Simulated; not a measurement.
# SrZrS3: the cost of one run

Computed with an electronic-structure code (DFT HSE06, spin-orbit coupling, plane waves, PAW, and further levels as typed in the inputs, unless a step's input says otherwise).

**1. The starting structure**

It takes space group Pnma (No. 62, orthorhombic). Conventional cell: a = 8.504 Å, b = 3.820 Å, c = 13.917 Å, α = 90.00°, β = 90.00°, γ = 90.00°. Sr (site symmetry m) has 8 S at 3.04 to 3.32 Å as nearest neighbours. Around Zr (site symmetry m) lie 6 S at 2.45 to 2.62 Å. Around S (site symmetry m) lie 2 Zr at 2.57 Å and 3 Sr at 3.11 to 3.32 Å. S (site symmetry m) has 1 Zr at 2.45 Å and 4 Sr at 3.04 to 3.08 Å as nearest neighbours. S (site symmetry m) is surrounded by 3 Zr at 2.59 to 2.62 Å and 1 Sr at 3.06 Å.

Coordinates:

```cif
data_structure
_symmetry_space_group_name_H-M 'Pnma'
_symmetry_Int_Tables_number 62
_cell_length_a 8.5040
_cell_length_b 3.8200
_cell_length_c 13.9170
_cell_angle_alpha 90.000
_cell_angle_beta 90.000
_cell_angle_gamma 90.000
_cell_volume 452.10
loop_
_atom_site_label
_atom_site_type_symbol
_atom_site_symmetry_multiplicity
_atom_site_Wyckoff_symbol
_atom_site_fract_x
_atom_site_fract_y
_atom_site_fract_z
_atom_site_occupancy
Sr1 Sr 4 c 0.06412 0.25000 0.17970 1
Zr1 Zr 4 c 0.67204 0.75000 0.05657 1
S1 S 4 c 0.66260 0.75000 0.48583 1
S2 S 4 c 0.20770 0.25000 0.78342 1
S3 S 4 c 0.48386 0.25000 0.10614 1
```

It is the end of an earlier run, which began from a cell of the Materials Project (structure only).

**2. Single point: SrZrS3**

It takes the final geometry of an earlier run.

Contents of input.yaml:

```yaml
crystal:
  lattice:
    - [8.504, 0.0, 0.0]
    - [0.0, 3.82, 0.0]
    - [0.0, 0.0, 13.917]
  atoms:
    - { symbol: Sr, position: [0.0641226364, 0.25, 0.1797030569] }
    - { symbol: Sr, position: [0.9358773636, 0.75, 0.8202969431] }
    - { symbol: Sr, position: [0.5641226364, 0.25, 0.3202969431] }
    - { symbol: Sr, position: [0.4358773636, 0.75, 0.6797030569] }
    - { symbol: Zr, position: [0.6720440705, 0.75, 0.0565661297] }
    - { symbol: Zr, position: [0.1720440705, 0.75, 0.4434338703] }
    - { symbol: Zr, position: [0.8279559295, 0.25, 0.5565661297] }
    - { symbol: Zr, position: [0.3279559295, 0.25, 0.9434338703] }
    - { symbol: S, position: [0.6625951842, 0.75, 0.485827332] }
    - { symbol: S, position: [0.2077006631, 0.25, 0.7834196145] }
    - { symbol: S, position: [0.4838584567, 0.25, 0.1061382267] }
    - { symbol: S, position: [0.9838584567, 0.25, 0.3938617733] }
    - { symbol: S, position: [0.3374048158, 0.25, 0.514172668] }
    - { symbol: S, position: [0.0161415433, 0.75, 0.6061382267] }
    - { symbol: S, position: [0.1625951842, 0.75, 0.014172668] }
    - { symbol: S, position: [0.7077006631, 0.25, 0.7165803855] }
    - { symbol: S, position: [0.2922993369, 0.75, 0.2834196145] }
    - { symbol: S, position: [0.7922993369, 0.75, 0.2165803855] }
    - { symbol: S, position: [0.8374048158, 0.25, 0.985827332] }
    - { symbol: S, position: [0.5161415433, 0.75, 0.8938617733] }
scf:
  occupations: { method: fixed }
output:
  eigenvalues: true
kpoints:
  mp_grid: { grid: [2, 4, 1] }
hamiltonian:
  xc: hse06
magnetization:
  noncollinear: true
  spin_orbit: true
```

Run with:

```sh
dft run input.yaml --threads 8 --pin off --max-ram 32768MiB --backend cpu --events-out ev --progress --plain --runs-dir out
```

Q: Estimate wall time and peak memory on 8 threads of AMD EPYC 7R43 (Zen 3), shared host.

About 12 min, with a peak of 22 GiB.
